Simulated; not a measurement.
## Structure search for Na₂Bi

Theory: DFT PBE, scalar-relativistic, plane waves, PAW. Settings: cutoff 420 eV, Γ-centred meshes spaced at most about 0.3 Å⁻¹, and about 0.25 Å⁻¹ or finer for metals (2π included), Gaussian smearing. No spin polarisation.

Formation energies are uncorrected and refer to the elements' standard structures at the same level.

These are static total energies at zero pressure. The comparison covers the computed candidates alone. The k mesh leaves some 4 meV/atom of noise in the energy of each metallic cell. These runs have no spin–orbit coupling, which can matter for Bi.

Invented guesses were relaxed alike, and ends that match in structure were merged. ΔE counts from the first row. Coordination counts all near atoms (those within 1.25 times the shortest distance at each site; a plus sign parts nearer from farther groups). The ends were matched against large subsets of the Crystallography Open Database and the Materials Project, so a missing match doesn't prove that a structure is unreported.

| # | reached from | type and space group | atoms | Å³/atom | coordination | ΔE (meV/atom) | gap on mesh (eV) | in databases | checks |
| --- | --- | --- | --- | --- | --- | --- | --- | --- | --- |
| 1 | a relaxed cell, shaken at random and relaxed again | Immm (No. 71) | 3 | 29.0 | Na 12, Bi 12 | 0 | 0.00 | no match | no imaginary mode at Γ (other wave vectors untested) |
| 2 | a relaxed cell, shaken at random and relaxed again | P-3m1 (No. 164) | 3 | 29.2 | Na 14, Bi 14 | 23 | 0.00 | no match | - |
| 3 | anti-CaC2 type (I4/mmm) | I4/mmm (No. 139) | 3 | 29.4 | Na 10, Bi 10+4 | 29 | 0.00 | no match | - |
| 4 | AlB2 type (P6/mmm) | P6/mmm (No. 191) | 3 | 28.3 | Na 3+8, Bi 14 | 37 | 0.00 | no match | - |

The lowest: Space group Immm (No. 71), orthorhombic, a = 3.620 Å, b = 4.903 Å, c = 9.816 Å. Around Na lie 1 Na at 3.15 Å, 5 Bi at 3.33–3.43 Å and 6 Na at 3.52–3.62 Å; Bi has 10 Na at 3.33–3.43 Å and 2 Bi at 3.62 Å. Its energy over the elements is −0.35 eV/atom. Whether it is stable depends on the other phases of the system, which aren't compared here. An observed structure of this formula, if there is one, may be missing.

```cif
data_structure
_symmetry_space_group_name_H-M 'P 1'
_symmetry_Int_Tables_number 1
_cell_length_a 5.7773
_cell_length_b 5.7773
_cell_length_c 5.7773
_cell_angle_alpha 143.480
_cell_angle_beta 129.782
_cell_angle_gamma 63.671
_cell_volume 87.13
loop_
_atom_site_label
_atom_site_type_symbol
_atom_site_fract_x
_atom_site_fract_y
_atom_site_fract_z
_atom_site_occupancy
Na1 Na 0.66028 0.66028 0.00000 1
Na2 Na 0.33972 0.33972 0.00000 1
Bi1 Bi 0.00000 0.00000 0.00000 1
```

The second: Space group P-3m1 (No. 164), trigonal, a = 5.333 Å, c = 3.551 Å. Na is surrounded by 3 Na at 3.29 Å, 3 Bi at 3.30 Å, 2 Na at 3.55 Å, 3 Bi at 3.88 Å and 3 Na at 3.89 Å; Bi has 6 Na at 3.30 Å, 2 Bi at 3.55 Å and 6 Na at 3.88 Å. Counting all near atoms, the first has Na 12, Bi 12 and the second has Na 14, Bi 14. Shaken at random and relaxed again, row 2 falls into row 1, 23 meV/atom lower, so it is a saddle point or a shallow minimum. Cells without such a test can be saddle points. Some types were kept out of the candidates beforehand, so the set may lack a known form.
